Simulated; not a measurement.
**Relaxation: GdB$_{2}$**

The command:

```bash
dft run input.yaml --threads 2 --pin off --max-ram 3584MiB --backend cpu --events-out ev --progress --plain --runs-dir out
```

input.yaml:

```yaml
crystal:
  lattice:
    - [0.0, 3.43707, 3.43707]
    - [3.43707, 0.0, 3.43707]
    - [3.43707, 3.43707, 0.0]
  atoms:
    - { symbol: Gd, position: [0.0, 0.0, 0.0], spin: 7, spin_axis: [0.0, 0.70711, 0.70711] }
    - { symbol: Gd, position: [0.25, 0.25, 0.25], spin: 7, spin_axis: [0.0, 0.70711, 0.70711] }
    - { symbol: B, position: [0.625, 0.625, 0.625] }
    - { symbol: B, position: [0.125, 0.625, 0.625] }
    - { symbol: B, position: [0.625, 0.625, 0.125] }
    - { symbol: B, position: [0.625, 0.125, 0.625] }
kpoints:
  mp_grid: { grid: [6, 6, 6], shift: [0, 0, 0] }
magnetization:
  noncollinear: true
  spin_orbit: true
scf:
  occupations: { method: fermi_dirac }
  lower_state_search: "off"
hamiltonian:
  pseudopotentials: { kind: paw_fr }
  xc: pbe
basis:
  ecutwfc: 420
  fft_grid_basis: typed
relax:
  max_steps: 40
  cell: { p_target: 0.0 }
  f_tol: 0.03
output:
  forces: true
  stress: true
  eigenvalues: true
  bader: true
  populations: true
  elf: true
  write_potential: true
  volumetric_format: npy
  dos:
    e_range: [-12, 8]
    de: 0.05
    projected: { site_lists: { B: [B], Gd: [Gd] } }
    method: { smearing: { sigma: 0.1, scheme: gaussian } }
checkpoint:
  read: saved_state
```

Origin of the cell: a known structure type with other elements, at an estimated volume, so it need not be a known compound.

The smearing width isn't typed, so it takes its default of 0.1 eV.

The saved state is a converged single point of the same cell, with its larger moments on Gd1 (non-collinear), Gd2 (non-collinear).

Steps («new basis» is an SCF on plane waves selected anew at the same cell):

```json
{"step": "1", "ΔF (meV/atom)": "0.0", "max force component (eV/Å)": "0.001", "P (GPa)": "-13.53", "volume (Å³)": "81.21", "SCF iterations": "12", "step was": "accepted"}
{"step": "2", "ΔF (meV/atom)": "-76.2", "max force component (eV/Å)": "0.001", "P (GPa)": "2.94", "volume (Å³)": "69.90", "SCF iterations": "10", "step was": "accepted"}
{"step": "3", "ΔF (meV/atom)": "-78.1", "max force component (eV/Å)": "0.001", "P (GPa)": "-0.56", "volume (Å³)": "71.68", "SCF iterations": "7", "step was": "accepted"}
{"step": "4", "ΔF (meV/atom)": "-78.2", "max force component (eV/Å)": "0.000", "P (GPa)": "-0.02", "volume (Å³)": "71.39", "SCF iterations": "5", "step was": "accepted"}
{"step": "5", "ΔF (meV/atom)": "-77.3", "max force component (eV/Å)": "0.000", "P (GPa)": "-0.10", "volume (Å³)": "71.39", "SCF iterations": "7", "step was": "new basis"}
{"step": "6", "ΔF (meV/atom)": "-77.3", "max force component (eV/Å)": "0.000", "P (GPa)": "0.00", "volume (Å³)": "71.34", "SCF iterations": "5", "step was": "accepted"}
{"step": "7", "ΔF (meV/atom)": "-77.3", "max force component (eV/Å)": "0.000", "P (GPa)": "0.00", "volume (Å³)": "71.34", "SCF iterations": "4", "step was": "new basis"}
```

Step 1, with forces in eV/Å:

```xyz
6
Lattice="0.000 3.437 3.437 3.437 0.000 3.437 3.437 3.437 0.000" Properties=species:S:1:pos:R:3:forces:R:3 pbc="T T T" step=1
Gd    0.000    0.000    0.000   -0.001    0.000    0.000
Gd    1.719    1.719    1.719    0.001    0.000    0.000
B     4.296    4.296    4.296    0.000    0.000    0.000
B     4.296    2.578    2.578    0.000    0.000    0.000
B     2.578    2.578    4.296    0.000    0.000    0.000
B     2.578    4.296    2.578    0.000    0.000    0.000
```

Step 2, with forces in eV/Å:

```xyz
6
Lattice="0.000 3.270 3.270 3.270 0.000 3.270 3.270 3.270 0.000" Properties=species:S:1:pos:R:3:forces:R:3 pbc="T T T" step=2
Gd    0.000    0.000    0.000    0.001    0.000    0.000
Gd    1.635    1.635    1.635   -0.001    0.000    0.000
B     4.087    4.087    4.087    0.000    0.000    0.000
B     4.087    2.452    2.452    0.000    0.000    0.000
B     2.452    2.452    4.087    0.000    0.000    0.000
B     2.452    4.087    2.452    0.000    0.000    0.000
```

Step 3, with forces in eV/Å:

```xyz
6
Lattice="0.000 3.297 3.297 3.297 0.000 3.297 3.297 3.297 0.000" Properties=species:S:1:pos:R:3:forces:R:3 pbc="T T T" step=3
Gd    0.000    0.000    0.000   -0.001    0.000    0.000
Gd    1.648    1.649    1.649    0.001    0.000    0.000
B     4.121    4.121    4.122    0.000    0.000    0.000
B     4.121    2.473    2.473    0.000    0.000    0.000
B     2.473    2.473    4.121    0.000    0.000    0.000
B     2.473    4.121    2.473    0.000    0.000    0.000
```

Step 7, with forces in eV/Å:

```xyz
6
Lattice="0.000 3.292 3.292 3.292 0.000 3.292 3.292 3.292 0.000" Properties=species:S:1:pos:R:3:forces:R:3 pbc="T T T" step=7
Gd    0.000    0.000    0.000    0.000    0.000    0.000
Gd    1.646    1.646    1.646    0.000    0.000    0.000
B     4.115    4.115    4.115    0.000    0.000    0.000
B     4.115    2.469    2.469    0.000    0.000    0.000
B     2.469    2.469    4.115    0.000    0.000    0.000
B     2.469    4.115    2.469    0.000    0.000    0.000
```

* Free energy lowered by: 77.3 meV/atom
* Volume change: -12.15 %
* Final pressure: 0.00 GPa
* Relaxation steps listed: 7
* Formation energy (elements under the same functional, gases as molecules, uncorrected): 0.506 eV/atom
* Total moment: 13.81 μB

Caveats: f shells without a U or exact exchange are poorly placed; the magnetic state was chosen at the start cell and may not be the lowest after relaxing; the relaxation held the start's symmetry, so the end may be a saddle point.

The run took 9 min on 2 threads of Arm Neoverse V1 (shared host), peak memory 0.98 GiB, from a saved density.
